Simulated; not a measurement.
Computed with an electronic-structure code, DFT PBE, scalar-relativistic, plane waves, PAW. Settings: cutoff 420 eV, Γ-centred meshes spaced at most about 0.3 Å⁻¹, and about 0.25 Å⁻¹ or finer for metals (2π included), Gaussian smearing. Spin is collinear in cells that carry moments; the others ran without spin or lost their moments.

Each guess is relaxed in cell and atoms at zero pressure, on a coarse mesh first where it starts far from rest and then on a converged one. The steps can't lower the symmetry of the start, but it can rise. Energies are static (0 K, no zero-point motion).

Two unrelaxed guesses for Sc3Ga2As:

A.

```
CELL_PARAMETERS angstrom
3.71360 0.00000 0.00000
-1.85680 3.21607 0.00000
0.00000 0.00000 9.53542
ATOMIC_POSITIONS crystal
Sc 0.00000 0.00000 0.75342
Sc 0.00000 0.00000 0.24658
Sc 0.00000 0.00000 0.00000
Ga 0.33333 0.66667 0.50000
Ga 0.66667 0.33333 0.50000
As 0.00000 0.00000 0.50000
```

B.

```
CELL_PARAMETERS angstrom
5.82872 0.00000 0.00000
-2.91436 5.04782 0.00000
0.00000 0.00000 3.49346
ATOMIC_POSITIONS crystal
Sc 0.50000 0.00000 0.50000
Sc 0.50000 0.50000 0.50000
Sc 0.00000 0.50000 0.50000
Ga 0.33333 0.66667 0.00000
Ga 0.66667 0.33333 0.00000
As 0.00000 0.00000 0.00000
```

**Question.** Which guess leads to the lower structure, and by how much?

**Answer.** B ends lower, by 0.77 eV/atom. A: P6/mmm at 19.0 Å³/atom → P6/mmm at 32.5 Å³/atom; B: P6/mmm at 17.1 Å³/atom → P6/mmm at 23.5 Å³/atom. The shortest distance is 2.50 Å (Sc–As) in the end of A and 2.78 Å (Sc–Ga) in the end of B. End of A. Conventional cell: a = 4.519 Å, c = 11.022 Å. Sc on a site of symmetry 6mm has 1 As at 2.50 Å and 1 Sc at 3.01 Å; Ga is surrounded by 3 Ga at 2.61 Å and 3 As at 2.61 Å; As is surrounded by 2 Sc at 2.50 Å and 6 Ga at 2.61 Å; 1 more site not described. End of B. Conventional cell: a = 6.180 Å, c = 4.263 Å. Around Sc lie 4 Ga at 2.78 Å, 4 Sc at 3.09 Å and 4 As at 3.75 Å; Ga is surrounded by 6 Sc at 2.78 Å, 3 Ga at 3.57 Å and 3 As at 3.57 Å; As is surrounded by 6 Ga at 3.57 Å and 12 Sc at 3.75 Å.

Ends held by symmetry can be saddle points. Neither end is the lowest form computed: that has space group P4/mmm (No. 123) and lies 0.70 eV/atom below the better end. The magnetic state reached may not be the lowest. Some candidate types were left out of the draw beforehand, so a known form may be missing.
